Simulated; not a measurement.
Lattice vibrations of ZrH2 at Γ

Method: DFT PBE, scalar-relativistic, plane waves, PAW. Plane waves to 420 eV; Γ-centred k mesh 18×18×18; Fermi-Dirac smearing of 0.15 eV. No spin polarisation. Phonons by linear response, acoustic sum rule imposed.

The cell, relaxed at this level:
```yaml
crystal:
  lattice:
    - [-1.75615, 1.75615, 2.24507]
    - [1.75615, -1.75615, 2.24507]
    - [1.75615, 1.75615, -2.24507]
  atoms:
    - { symbol: Zr, position: [0.00000, 0.00000, 0.00000] }
    - { symbol: H, position: [0.75000, 0.25000, 0.50000] }
    - { symbol: H, position: [0.25000, 0.75000, 0.50000] }
```

It was reached by relaxing an invented guess, and it needn't be the stable form of this composition. In a metal, frequencies depend on the k mesh and the smearing, soft modes most.

Optical modes at Γ:
```json
{"frequency (THz)": "30.59", "degeneracy": "2"}
{"frequency (THz)": "32.00", "degeneracy": "1"}
{"frequency (THz)": "35.46", "degeneracy": "2"}
{"frequency (THz)": "37.91", "degeneracy": "1"}
```

All 6 optical modes at Γ are real: no displacement of atoms at fixed cell lowers the energy to second order. Strains and modes at other wave vectors aren't tested by this run.

Timing: a run of the PBE phonon calculation behind this took 1.8 min on one thread of Intel Xeon Platinum 8259CL (Skylake/Cascade Lake), with a peak memory of 1.1 GiB. The command was `dft run input.yaml --threads 1 --pin off --max-ram 2560MiB --backend cpu --events-out ev --progress --plain --runs-dir out`. The host was shared with other jobs. The program was a development build.
